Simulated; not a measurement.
input.yaml

```yaml
crystal:
  lattice:
    - [4.2053230984, 0.0, 0.0]
    - [-2.1026615492, 3.6419166343, 0.0]
    - [0.0, 0.0, 2.6464902164]
  atoms:
    - { symbol: Os, position: [1.0, 1.0, 1.0] }
    - { symbol: Os, position: [0.3333333333, 0.6666666667, 0.5] }
    - { symbol: Os, position: [0.6666666667, 0.3333333333, 0.5] }
hamiltonian:
  xc: pbe
  pseudopotentials:
    kind: paw
    paw:
      Os: "pseudopotentials/Os.paw"
basis:
  ecutwfc: 420
  fft_grid_basis: typed
kpoints:
  mp_grid: { grid: [10, 10, 13], shift: [0, 0, 0] }
magnetization:
  spin_polarized: false
scf:
  occupations: { method: fermi_dirac, width: 0.1 }
  lower_state_search: "off"
output:
  stress: true
```

Terminal output

```
Engine: dft, x86_64-unknown-linux-gnu
Pseudopotentials: kind: paw
Pseudopotential: Os, paw, valence charge 16, recommended cutoff 420 eV (normal) 
Functional definition: PBE
  parameter kappa = 0.804
  parameter beta = 0.06672455060314922
  exchange = pbe_x(kappa = kappa, mu = beta*pi^2/3)
  correlation = pbe_c(beta = beta)
Crystal: 3 atoms, lattice volume = 40.532 Å³
Basis set: ecut = 420 eV, 783 PW (Γ)
Bands: 29, of which v1, the nominal top of the filled ones, is band 24 counted from 1 (23 counted from 0)
Symmetry: 24 space group operations
Space group: P6/mmm (ITA 191), of the structure as read, at distance tolerance 3.4e-5 Å
k-points: 98 of 1300
Non-local potential: Os, projectors of the file, l = 0: 3, l = 1: 2, l = 2: 2, l = 3: 1
PAW form: soft (Blöchl's): semilocal exchange-correlation on the pseudo side does not see the compensation charge
PAW one-centre angular grid: Os, 590 points (default); XC on 64 Gauss nodes
Initial density: superposition of atomic densities (neutral atoms: chi_scale 0, normalization atom), corrected by the library's trained network
Initial wavefunctions: pseudopotential atomic-orbital guess
Functional: x = pbe(κ = 0.804, μ = 0.2195149727645171), c = pbe(β = 0.06672455060314922)
SCF iter   1: F=—  HF=-34152.246965 eV  |F-HF|=—  |Δ(HF+E_count)|=         —  Δρ=1.19e-2  dr2=2.42e-2  ethr=1.77e-3  ⟨swp⟩=5.1  Hψ=10072  notcnv=0
SCF iter   2: F=—  HF=-34152.246752 eV  |F-HF|=—  |Δ(HF+E_count)|=   2.13e-4  Δρ=6.70e-3  dr2=8.63e-3  ethr=5.04e-5  ⟨swp⟩=1.3  Hψ=3708  notcnv=0
SCF iter   3: F=—  HF=-34152.246763 eV  |F-HF|=—  |Δ(HF+E_count)|=   1.13e-5  Δρ=3.69e-4  dr2=3.25e-5  ethr=1.80e-5  ⟨swp⟩=2.2  Hψ=4297  notcnv=0
SCF iter   4: F=—  HF=-34152.246773 eV  |F-HF|=—  |Δ(HF+E_count)|=   9.95e-6  Δρ=8.82e-5  dr2=2.58e-6  ethr=6.76e-8  ⟨swp⟩=2.3  Hψ=4965  notcnv=0
iter 5 did not close the SCF: its close was put off for the readings that it lacked (scf_convergence_deferred on its scf_iter line)
SCF iter   5: F=-34152.246772 eV  HF=-34152.246772 eV  |F-HF|=2.22e-8  |Δ(HF+E_count)|=   6.43e-7  Δρ=1.42e-5  dr2=1.74e-8  ethr=5.36e-9  ⟨swp⟩=2.1  Hψ=4291  notcnv=0
SCF iter   6: F=-34152.246772 eV  HF=-34152.246772 eV  |F-HF|=2.69e-10  |Δ(HF+E_count)|=   2.44e-8  Δρ=1.85e-6  dr2=7.04e-10  ethr=3.62e-11  ⟨swp⟩=1.9  Hψ=8903  notcnv=0
SCF 1 converged in 6 iterations: F = -34152.246772 eV  dr2 = 7.04e-10
SCF converged after 6 iterations
Free energy (F): -34152.246772 eV
Harris-Foulkes:  -34152.246772 eV  (|F-HF|=2.69e-10)
Internal energy: -34152.181184 eV  (E = F + TS)
E sigma→0 (E₀):  -34152.213978 eV
Entropy (-TS):   -0.065589 eV (-21.863 meV/atom)
Fermi energy:    27.331468 eV
--- Per-component energies (eV) ---
  E_band       = -145.318854
  E_kinetic    = 1696.670461
  E_local      = -2275.519136  (includes V_loc(G=0)·N_el)
  E_nonlocal   = -3.170325
  E_hartree    = 962.166078
  E_xc         = -803.639123
  E_vxc        = -856.915055  (∫ρ·V_xc dr)
  E_paw        = -27037.167700  (= ΣΔE_a)
  E_vpaw       = -630.715634  (= ΣTr[D̂ρ^β])
  E_aug_tail   = -0.000254  (compensation charges beyond the density's cutoff)
  E_ewald      = -6691.521185
  E_smearing   = -0.065589  (= −TS)
  E_closure    = 0.000000  (closes the sum)
  Σ components = -34152.246772   (vs F -34152.246772, Δ=0.00e0)
--- Stress (GPa, compression-positive) ---
       39.096976      -0.000000       0.000000
       -0.000000      39.096976       0.000000
        0.000000       0.000000      34.553822
  P = ⅓ Tr σ = 37.5826 GPa (375.826 kbar)
```

Launched by

```sh
dft run input.yaml --threads 1 --pin off --max-ram 3584MiB --backend cpu --events-out ev --progress --plain --runs-dir out
```

On 1 thread of Intel(R) Xeon(R) Platinum 8259CL CPU @ 2.50GHz (Skylake/Cascade Lake) (shared host) this took about 7 s of wall time and 6.2 s of CPU time.
